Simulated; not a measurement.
Level of theory: DFT, PBEsol, scalar-relativistic, collinear spin; plane waves to 420 eV with PAW datasets, 10×10×10 k-mesh, Gaussian smearing of 0.05 eV; PAW files: the program's generated set soft_2.

A compound EuXO2 has these computed properties.

```
Space group                                           : R-3m (No. 166)
Conventional cell                                     : a = 3.653 Å, b = 3.653 Å, c = 17.246 Å, α = 90.00°, β = 90.00°, γ = 120.00°
Volume                                                : 16.61 Å³/atom
Band gap                                              : zero (metallic)
Density of states at the Fermi level                  : about 0.6 states/(eV·atom)
Magnetic state                                        : ferrimagnetic (the only order tried)
Site spin moments                                     : X -0.52; Eu 6.05; O -0.21 μB
Spin moment of the cell                               : 5.01 μB
f electrons (orthogonalised atomic orbitals)          : Eu 6.51
Formation energy from the elements (0 K, uncorrected) : -1.74 eV/atom
```

Sites: X on 3a, Eu on 3b, O on 6c.

**Question.** Which element is X?
A. Hg
B. Pt
C. Au
D. Ir

**Answer.** B. X is Pt, so the compound is EuPtO2.

The cell came from substitution into a structure type; whether the compound takes it is for experiment to say.

Without a U or exact exchange the f states pile up at the Fermi level, so the metal found here may be the functional's error. Spin–orbit coupling, which matters for such heavy elements, is left out. The run wasn't fully tested for a lower electronic state. Site moments are of spin, integrated over atomic spheres. The antiparallel order was set by the start and isn't a prediction.

Time and hardware: the run behind this (4 atoms in its input, 2 SCF iterations) took 53 s of wall time on 4 threads (processor not recorded). The program was a development build.
